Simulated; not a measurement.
Computed with an electronic-structure code, DFT PBE, scalar-relativistic, plane waves, PAW. All cells share a 420 eV cutoff and Γ-centred k meshes spaced about 0.3 Å⁻¹ or finer (0.25 for metals, 2π included). No spin polarisation.

Temperature and zero-point effects are left out.

Two relaxed structures of NaOs:

A.

Space group Pmmn:1 (No. 59). a = 2.729 Å, b = 3.876 Å, c = 8.420 Å, α = 90.00°, β = 90.00°, γ = 90.00°
| atom | site | symmetry | x | y | z |
| --- | --- | --- | --- | --- | --- |
| Na | 2b | mm2 | 0.5000 | 0.0000 | 0.1882 |
| Os | 2b | mm2 | 0.5000 | 0.0000 | 0.5543 |

B.

Space group P3m1 (No. 156). a = 2.767 Å, b = 2.767 Å, c = 16.039 Å, α = 90.00°, β = 90.00°, γ = 120.00°
```json
{"atom": "Na", "site": "1b", "symmetry": "3m.", "x": "0.3333", "y": "0.6667", "z": "0.9922"}
{"atom": "Na", "site": "1a", "symmetry": "3m.", "x": "0.0000", "y": "0.0000", "z": "0.5227"}
{"atom": "Na", "site": "1b", "symmetry": "3m.", "x": "0.3333", "y": "0.6667", "z": "0.3170"}
{"atom": "Os", "site": "1a", "symmetry": "3m.", "x": "0.0000", "y": "0.0000", "z": "0.8196"}
{"atom": "Os", "site": "1b", "symmetry": "3m.", "x": "0.3333", "y": "0.6667", "z": "0.6928"}
{"atom": "Os", "site": "1a", "symmetry": "3m.", "x": "0.0000", "y": "0.0000", "z": "0.1557"}
```

Problem. Which is lower in energy, and by how much?

Solution. A is lower, by 143 meV/atom. A has space group Pmmn (No. 59), 22.3 Å³/atom and no gap on its mesh; B has space group P3m1 (No. 156), 17.7 Å³/atom and no gap. Counting all near atoms (those within 1.25 times the shortest distance at each site; a plus sign parts nearer from farther groups; a slash parts the counts of unlike sites), A has Na 2+5, Os 6+1 and B has Na 6+3/9/6+6, Os 12/9+3. The lower one is the more open, so pressure narrows the difference. Even the lower one lies +0.50 eV/atom against the reference forms of the elements (uncorrected), so neither is stable at this level. Both come from trial cells of a structure search, whose lowest cell (P2_1/m, 25.0 Å³/atom) lies 33 meV/atom below the lower of the two.

Spin–orbit coupling, which can matter for Os, is left out. Trial moments fell under 0.15 μB along the way in Pmmn and P3m1; another start might hold them. A has imaginary phonons (to 36i cm⁻¹), so it is a saddle point at this level. A kick in its own cell came back all the same. Other cells relaxed within their symmetry can be saddle points. Some candidate types were left out of the draw beforehand, so a known form may be missing.

Wall-clock times, where recorded: PBE single point (2 runs, 4 to 6 atoms), 7.1 to 8.8 s each on one thread; PBE cell relaxation (3 runs, 4 to 8 atoms), 33 to 51 s each on 1 to 4 threads; PBE phonon run, 5.1 min on 3 threads. They ran on Intel Xeon 6975P-C (Granite Rapids). Launch command of the longest: `dft run input.yaml --threads 3 --pin off --max-ram 7680MiB --backend cpu --events-out ev --progress --plain --runs-dir out`. Each time covers all that its run computed. The hosts were shared with other jobs. The program was a development build.
